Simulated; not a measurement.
# Mg3Zn2S5 (I4/mmm) at 2 levels of theory

One geometry, relaxed with PBE; plane waves with PAW potentials, scalar-relativistic. No spin polarisation. Gaps are the least over mesh and band path; pressure is positive in compression.

Space group I4/mmm (No. 139). a = 3.664 Å, b = 3.664 Å, c = 25.919 Å, α = 90.00°, β = 90.00°, γ = 90.00°
```tsv
atom	site	symmetry	x	y	z
Mg	4e	4mm	0.0000	0.0000	0.1991
Mg	2a	4/mmm	0.0000	0.0000	0.0000
Zn	4e	4mm	0.5000	0.5000	0.0995
S	4e	4mm	0.5000	0.5000	0.1988
S	4e	4mm	0.5000	0.5000	0.4004
S	2b	4/mmm	0.5000	0.5000	0.0000
```

```
level  cutoff (eV)    k mesh  gap (eV)  pressure (GPa)
  PBE          420  10×10×10      0.65             0.0
```

Q: What comes out on the same cell with r2SCAN?

A:
```tsv
level	cutoff (eV)	k mesh	gap (eV)	pressure (GPa)
r2SCAN	500	10×10×10	1.07	-1.6
```

The structure comes from a generated guess; another structure or a mixture of phases may lie lower.

Timing: 3 of the runs behind this (inputs of 10 atoms) needed 2.3 to 5.2 min of wall time each, on 4 threads of Intel Xeon at 2.5 GHz (Skylake/Cascade Lake). The hosts were shared, and the program was a development build.
